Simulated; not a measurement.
**Formation energy of HfAs, relaxed from a wurtzite start to space group P6_3/mmc (read at 0.02 Å)**

Level of theory: DFT, PBE, scalar-relativistic, no spin polarisation; plane waves to 420 eV with PAW datasets, 10×10×6 k-mesh, Gaussian smearing of 0.05 eV. The datasets are the program's generated set soft_2.

The start was a prototype's sites filled with these elements, not a measured cell.

Symmetry: P6_3/mmc, No. 194, hexagonal system. Conventional cell: a = 4.595 Å, b = 4.595 Å, c = 5.319 Å, α = 90.00°, β = 90.00°, γ = 120.00°. Around Hf (site symmetry -6m2) lie 5 As at 2.65 to 2.66 Å. Around As (site symmetry -6m2) lie 5 Hf at 2.65 to 2.66 Å. (Neighbours are counted to 15 % beyond the shortest distance.)

The elements were computed in their standard states with the same datasets, cutoff and functional. Absolute energies hang on the potentials; compare differences alone.

Energy of the relaxed cell (4 atoms, smearing extrapolated to zero): -41157.602 eV. Elements, in eV/atom: Hf -15721.362, As -4856.136.

Problem. What is the formation energy?

Solution. [-41157.602 − (2 × -15721.362 + 2 × -4856.136)] / 4 = -0.65 eV/atom, or -63 kJ per mole of atoms.

The value is for 0 K, without zero-point energy. A negative value shows stability against the elements alone, not against other compounds or structures.

A formal count (Hf⁴⁺, As³⁻) leaves 1 electron a formula unit beyond the anions' closed shells. It goes into the bands above the anion p states, which fits the metal found.

No spin–orbit coupling, a notable omission for heavy elements.

Time and hardware: the PBE single point behind this (4 atoms in its input) needed 62 s on 2 threads of Arm Neoverse V1, with a peak memory of 0.71 GiB. Command: `dft run input.yaml --threads 2 --pin off --max-ram 2662MiB --backend cpu --events-out ev --progress --plain --runs-dir out`. The host was shared, so the time is rough. The program was a development build.
